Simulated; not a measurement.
## Zr5Cu5Ag6: short dynamics, then relaxation

A packing of 16 atoms, thrown in at random and pushed apart as soft spheres with like charges further apart (6 Ag, 5 Cu, 5 Zr) went through Langevin stages in a fixed cell of 17.37 Å³/atom, at one k point, without spin and with a Fermi–Dirac width of kT (0.05 eV at least). Level of theory: DFT PBE, scalar-relativistic, plane waves, PAW.

| thermostat (K) | duration (fs) | friction (1/fs) | cutoff (eV) | mean T (K) | mean P (GPa) | mean square displacement (Å²) |
| --- | --- | --- | --- | --- | --- | --- |
| 2250 | 72 | 0.030 | 320 | 1919 | 9.3 | 0.11 |
| 2250 | 387 | 0.030 | 420 | 2260 | 12.4 | 0.47 |
| 1620 | 288 | 0.030 | 420 | 1503 | 8.3 | 0.23 |
| 900 | 270 | 0.030 | 420 | 868 | 7.0 | 0.11 |
| 300 | 366 | 0.030 | 420 | 306 | 4.3 | 0.11 |

Means run over the second half of a stage; pressure includes the kinetic part; displacements count from the stage's start, the atoms' common shift taken off. In so short a run the atoms moved about a bond length or less in the hot stages, so this is an annealed packing, not a quenched equilibrium liquid.

Cell and atoms were then relaxed on coarser meshes and computed once more: Settings: cutoff 420 eV, Γ-centred mesh 4×4×5 on the computed 16-atom cell, Gaussian smearing of 0.10 eV; no spin polarisation.

What structure is left?

One draw of many: 17.67 Å³/atom with no gap on the mesh, 0.01 eV/atom above the elements' standard states (static lattices, no corrections for gases) (a random packing after short dynamics, relaxed).

Counting as bonded all pairs within 1.3 times the summed covalent radii:

```
atom → neighbour mean count mean length (Å) spread (Å)
         Ag → Ag        3.67             2.89        0.14
         Ag → Cu        3.50             2.90        0.31
         Ag → Zr        5.33             3.17        0.34
         Cu → Ag        4.20             2.90        0.31
         Cu → Cu        2.40             2.67        0.22
         Cu → Zr        4.80             2.96        0.31
         Zr → Ag        6.40             3.17        0.34
         Zr → Cu        4.80             2.96        0.31
         Zr → Zr        5.20             3.58        0.53
```

Angles between all pairs of such bonds at an atom (mean ± spread): 96 ± 34° at Ag, 97 ± 34° at Cu, 95 ± 35° at Zr.

```
Ag Zr Cu
1.0
     5.20214   -0.47849   -0.07058
    -0.51397    7.29258   -0.66264
    -0.13060   -0.63836    7.56297
Ag Zr Cu
6 5 5
Direct
  0.80480 0.59436 0.26090
  0.05651 0.58518 0.92756
  0.79810 0.18352 0.82103
  0.31802 0.62337 0.30613
  0.26255 0.12366 0.64957
  0.53808 0.48985 0.74816
  0.01932 0.40701 0.53196
  0.36286 0.29451 0.04234
  0.67007 0.99092 0.42828
  0.59831 0.84716 0.00473
  0.14842 0.96326 0.26821
  0.11843 0.94873 0.90948
  0.85584 0.76597 0.64207
  0.48614 0.31879 0.39635
  0.34842 0.77467 0.65569
  0.83966 0.22125 0.17798
```

The final mesh leaves forces up to 0.20 eV/Å and stresses up to 0.6 GPa: the relaxation ran on a coarser mesh, so the cell's shape, its bonds and its energy belong partly to that mesh.

The relaxation stopped before its thresholds.

The k mesh is coarse.

Cost: 6 runs of about 54 core-minutes in all (earlier runs that led there not counted), on Arm Neoverse V2 (shared hosts).